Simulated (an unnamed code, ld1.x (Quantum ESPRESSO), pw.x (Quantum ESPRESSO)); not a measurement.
## From atom to crystal: TM potential for rubidium

Rb (Z = 37), norm-conserving Troullier–Martins (Kleinman–Bylander form), made with ld1.x (Quantum ESPRESSO) 7.5 (PBE, scalar-relativistic). Core [Kr], reference 5s1 5p0. Waves: 5s (bound): rc 4.60 bohr; 5p (bound, empty): rc 4.00 bohr; 4d channel at 0.15 Ry: rc 3.70 bohr. Local part: all-electron potential smoothed inside 2.90 bohr (lloc = -2). Core correction: Bessel-smoothed model core inside 3.20 bohr.

Atomic tests: cutoffs needed: 6 Ry and 6 Ry (the cutoffs (Ry, on a coarse ladder) from which the occupation-weighted sum of valence levels, in a spherical-Bessel basis at the reference potential, stays within 10 and 1 mRy of its value at 400 Ry); ghost test: no extra level below or beside the all-electron valence levels (s, p, d, f tested) (spherical-Bessel basis up to 400 Ry, 20 bohr box); largest excitation error: -6.9 meV (all-electron minus pseudo) for 5s0 5p1, out of 2 test configurations.

Crystal test: sc Rb in pw.x 7.5, no spin, 8³ k-points, Fermi–Dirac smearing 0.01 Ry, cutoffs 50/200 Ry. The reference is all-electron LAPW (unnamed code) with the same functional, mesh and smearing; V0 and B0 come from Birch–Murnaghan fits to the pressures at five volumes. Errors are pseudo minus all-electron; Δ is the rms difference of the E(V) curves that follow from these fits, minima aligned, over ±6 % about the mean V0. Mesh and smearing are coarse, so the numbers serve the comparison and aren't converged zero-temperature values; the lattice is a test structure that the element need not adopt.

| V (Å³/atom) | P all-electron (GPa) | P pseudo (GPa) |
| --- | --- | --- |
| 94.525 | 0.12 | 0.07 |
| 97.013 | 0.05 | 0.01 |
| 99.500 | -0.00 | -0.04 |
| 101.987 | -0.05 | -0.09 |
| 104.475 | -0.09 | -0.13 |

All-electron: a0 = 4.633 Å (V0 = 99.45 Å³/atom), B0 = 2.1 GPa.

Pseudopotential: mean pressure error (GPa): -0.04; a0 (Å): 4.601; a0 error (%): -0.70; B0 error (%): +1.8; Δ (meV/atom): 0.9. The largest radius (4.60 bohr) exceeds half the bond length (4.38 bohr), so the spheres overlap, which is one possible source of error among others. This is a poor potential for the solid. The logarithmic derivative shows an extra or strongly shifted pseudo pole above the reference energy (s near 0.61 Ry, p near 1.39 Ry).

At the middle volume, how do free energy and pressure move when the wave cutoff is lowered (ecutrho kept at four times it)?

| cutoff (Ry) | shift of F (meV/atom) | shift of P (GPa) |
| --- | --- | --- |
| 22 | +0.0 | +0.00 |
| 30 | +0.0 | +0.00 |
| 40 | +0.0 | +0.00 |

The run at the middle volume (35 k-points, 6 iterations) took about 9.6 s on one core of a shared host (Neoverse-V1, 32 threads, 247 GiB, load 10).
